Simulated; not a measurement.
The elements of this relaxed trial crystal are hidden behind letters.

```
lattice vectors (Å)
   4.7287    0.0000    0.0000
   0.0000    4.7287    0.0000
   0.0000    0.0000    8.7724
fractional positions
X 0.0000 0.5000 0.7843
X 0.5000 0.0000 0.7843
X 0.0000 0.5000 0.2157
X 0.5000 0.0000 0.2157
X 0.5000 0.5000 0.5000
X 0.0000 0.0000 0.5000
Z 0.0000 0.0000 0.0000
```

These are results of DFT PBE, scalar-relativistic, plane waves, PAW, not measurements. Plane waves to 420 eV, an 8×8×4 mesh through Γ for the 7-atom cell and 0.10 eV Gaussian smearing; no spin polarisation.

```
Space group                              : P4/mmm (No. 123)
Conventional cell                        : a = 4.729 Å, c = 8.772 Å
Volume per atom                          : 28.02 Å³
Density                                  : 6.64 g/cm³
Formation energy                         : +0.11 eV/atom
Gap on the 8×8×4 mesh of the 7-atom cell : 0 eV (a metal)
```

Energies are uncorrected and count from the elements' standard states at the same level.

Problem. X is a p-block element of period 5 and Z is a p-block element of period 4. Which elements are they?

Solution. X = Sn, Z = Ge, so the formula is Sn6Ge. Density times volume gives a mean mass of 6.64 × 28.02/1.6605 = 112.0 u per atom, and this set has 112.1 u. Among the elements that the hints allow, noble gases aside, only these give it. Sn on a site of symmetry 2mm has 2 Ge at 3.03 Å, 8 Sn at 3.34–3.44 Å and 1 Sn at 3.79 Å; around Sn on a site of symmetry 4/mmm lie 12 Sn at 3.34–3.44 Å; Ge has 8 Sn at 3.03 Å; 1 more site not described.

Symmetry constrained the relaxation, so the result can be a saddle point. Another cell of the same search, in R-3, lies 92 meV/atom lower, so this cell isn't the stable form at this level.

Run times: 4 of the runs behind this (PBE cell relaxation; inputs of 7 to 14 atoms) took 29 s to 6.8 min of wall time each, on 1 to 4 threads of Arm Neoverse V2. Launch command of the longest: `dft run input.yaml --threads 1 --pin off --max-ram 2560MiB --backend cpu --events-out ev --progress --plain --runs-dir out`. The hosts were shared, so the times are rough. The program was a development build.
